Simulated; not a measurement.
MgS in the 4H polytype structure at its r2SCAN geometry, run in a PAW code at 2 levels of theory. No spin polarisation and no zero-point or thermal motion; the cell was built from a prototype and may be hypothetical.

The r2SCAN input:
```yaml
crystal:
  lattice:
    - [4.0147592377, 0.0, 0.0]
    - [-2.0073796188, 3.4768834899, 0.0]
    - [0.0, 0.0, 13.0018535178]
  atoms:
    - { symbol: Mg, position: [0.0, 0.0, -0.0010646286] }
    - { symbol: Mg, position: [0.3333333333, 0.6666666667, 0.2498019532] }
    - { symbol: Mg, position: [0.0, 0.0, 0.4989353714] }
    - { symbol: Mg, position: [0.6666666667, 0.3333333333, 0.7498019532] }
    - { symbol: S, position: [0.0, 0.0, 0.1879834583] }
    - { symbol: S, position: [0.3333333333, 0.6666666667, 0.4382792171] }
    - { symbol: S, position: [0.0, 0.0, 0.6879834583] }
    - { symbol: S, position: [0.6666666667, 0.3333333333, 0.9382792171] }
kpoints:
  mp_grid: { grid: [12, 12, 2] }
  band_path:
    path:
      - [0.0, 0.0, 0.0]
      - [0.5, 0.0, 0.0]
      - [0.3333333333, 0.3333333333, 0.0]
      - [0.0, 0.0, 0.5]
      - [0.5, 0.0, 0.5]
      - [0.3333333333, 0.3333333333, 0.5]
    npoints: 1
hamiltonian:
  xc: r2scan
scf:
  occupations: { method: fixed }
  n_extra_bands: 6
output:
  forces: true
  stress: true
  eigenvalues: true
```

Main results, then, where recorded, the levels near the gap in eV from the Fermi energy (columns number the bands from 0), one row a point of the path (Γ, M, K, A, L, H):
```
Crystal: 8 atoms, lattice volume = 181.491 Å³
Symmetry: 12 space group operations
Space group: P63mc (ITA 186)
```
```
Basis set: ecut = 500 eV, 4661 PW (Γ)
k-points: 38 of 288
SCF converged after 6 iterations
Free energy (F): -11342.086987 eV
Fermi energy:    2.881540 eV
--- Forces (eV/Å), atoms counted from 1 ---
  atom   1  Mg      0.00000      0.00000      0.00034
  atom   2  Mg      0.00000      0.00000      0.00003
  atom   3  Mg      0.00000      0.00000      0.00034
  atom   4  Mg      0.00000      0.00000      0.00003
  atom   5  S       0.00000      0.00000      0.00003
  atom   6  S       0.00000      0.00000    -0.00038
  atom   7  S       0.00000      0.00000      0.00003
  atom   8  S       0.00000      0.00000    -0.00038
--- Stress (GPa, compression-positive) ---
        0.003121       0.000000       0.000000
        0.000000       0.003121       0.000000
        0.000000       0.000000       0.008910
  P = ⅓ Tr σ = 0.0051 GPa (0.051 kbar)
```
```tsv
band_27	band_28	band_29	band_30	band_31	band_32	band_33	band_34
-0.228	-0.228	-0.052	-0.052	0.000	4.144	5.558	5.622
-0.790	-0.774	-0.754	-0.474	-0.379	4.634	4.896	5.942
-1.542	-1.288	-0.830	-0.830	-0.500	5.820	5.820	6.445
-0.371	-0.110	-0.110	-0.110	-0.110	4.794	4.794	5.710
-1.027	-0.747	-0.747	-0.505	-0.505	4.964	4.964	5.807
-1.757	-0.843	-0.843	-0.752	-0.752	5.601	5.601	7.055
```

r2SCAN gives a direct gap of 4.14 eV at Γ.

HSE06. Against the first input these blocks differ (the band path and keys that only write files left aside):
```yaml
kpoints:
  mp_grid: { grid: [6, 6, 2] }
hamiltonian:
  xc: hse06
```

```
Basis set: ecut = 420 eV, 3583 PW (Γ)
k-points: 14 of 72
Exchange kernel: α = 0.2500, screened, ω = 0.2079 Å⁻¹, Wigner–Seitz truncation, v(0) = 1046.7732 eV·Å³, q-mesh 6×6×2
hybrid outer 1: dexx = +1.045e-2 eV, tail = 8.27e-5 eV
hybrid outer 2: dexx = +3.155e-7 eV, tail = 3.73e-8 eV, Δε = 1.90e-3 eV, ΔF = 7.93e-4 eV/Å
hybrid SCF converged: 2 outer / 12 inner (+2 warm-up)
Free energy (F): -11318.938325 eV
Fermi energy:    2.447191 eV
--- Forces (eV/Å), atoms counted from 1 ---
  atom   1  Mg      0.00000      0.00000    -0.00342
  atom   2  Mg      0.00000      0.00000      0.00112
  atom   3  Mg      0.00000      0.00000    -0.00342
  atom   4  Mg      0.00000      0.00000      0.00112
  atom   5  S       0.00000      0.00000      0.00298
  atom   6  S       0.00000      0.00000    -0.00069
  atom   7  S       0.00000      0.00000      0.00298
  atom   8  S       0.00000      0.00000    -0.00069
--- Stress (GPa, compression-positive) ---
        0.036464       0.000000       0.000000
        0.000000       0.036464       0.000000
        0.000000       0.000000       0.011155
  P = ⅓ Tr σ = 0.0280 GPa (0.280 kbar)
```
```tsv
band_27	band_28	band_29	band_30	band_31	band_32	band_33	band_34
-0.244	-0.244	-0.053	-0.053	0.000	4.530	6.002	6.064
-0.848	-0.830	-0.806	-0.512	-0.409	5.172	5.421	6.416
-1.646	-1.379	-0.889	-0.889	-0.539	6.411	6.411	6.952
-0.400	-0.116	-0.116	-0.116	-0.116	5.208	5.208	6.157
-1.102	-0.799	-0.799	-0.543	-0.543	5.515	5.515	6.316
-1.870	-0.906	-0.906	-0.809	-0.809	6.175	6.175	7.596
```

The HSE06 gap is direct at Γ: 4.53 eV. The mean stress, 0.0 GPa, is small, and the program warns that its thresholds are loose for a hybrid's stress.

The hybrids run on coarser meshes, which limits their stresses and small splittings of levels.

Totals of different functionals can't be compared.

The meshes of the hybrids are coarse, so their gaps aren't converged to the digits shown.

Time and hardware: 5 timed runs behind this (inputs of 8 atoms) took 17 to 43 s of wall time each (median 23 s), on 2 threads of AMD EPYC 7R13 (Zen 3), plus one NVIDIA H100 GPU for one of the runs. Of these: r2SCAN single point, 17 s on 2 threads; r2SCAN relaxation, 23 s on 2 threads; HSE06 single point, 41 s on one NVIDIA H100 GPU, with 2 threads. Launch command of the longest: `dft run input.yaml --threads 2 --pin off --max-ram 29491MiB --backend cpu --events-out ev --progress --plain --runs-dir out`. The times give a sense of scale, and aren't a controlled comparison. The hosts were shared, so the times are rough. The program was a development build.
